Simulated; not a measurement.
# MgZn$_{3}$Te$_{4}$ (P-43m) at 3 levels of theory

One geometry, relaxed with PBE; plane waves with PAW potentials, scalar-relativistic unless the row names spin-orbit coupling. No spin polarisation but for the spin–orbit row. Gaps are the least over mesh and band path; pressure is positive in compression.

```
CELL_PARAMETERS angstrom
6.26457 0.00000 0.00000
0.00000 6.26457 0.00000
0.00000 0.00000 6.26457
ATOMIC_POSITIONS crystal
Mg 0.00000 0.00000 0.00000
Zn 0.00000 0.50000 0.50000
Zn 0.50000 0.00000 0.50000
Zn 0.50000 0.50000 0.00000
Te 0.25674 0.25674 0.74326
Te 0.25674 0.74326 0.25674
Te 0.74326 0.25674 0.25674
Te 0.74326 0.74326 0.74326
```

```csv
level,cutoff (eV),k mesh,gap (eV),pressure (GPa)
PBE,420,6×6×6,1.24,0.0
r2SCAN,500,6×6×6,1.77,-1.3
PBE with spin-orbit coupling,420,6×6×6,0.97,0.1
```

Spin-orbit coupling matters for the bands of heavy elements and enters only rows that name it.

The cell was found from a structure generator's guess, not taken from experiment.

Run times: 4 of the runs behind this (inputs of 8 atoms) took 56 s to 6.2 min of wall time each, on one thread of Intel Xeon 6975P-C (Granite Rapids). The hosts were shared, and the program was a development build.
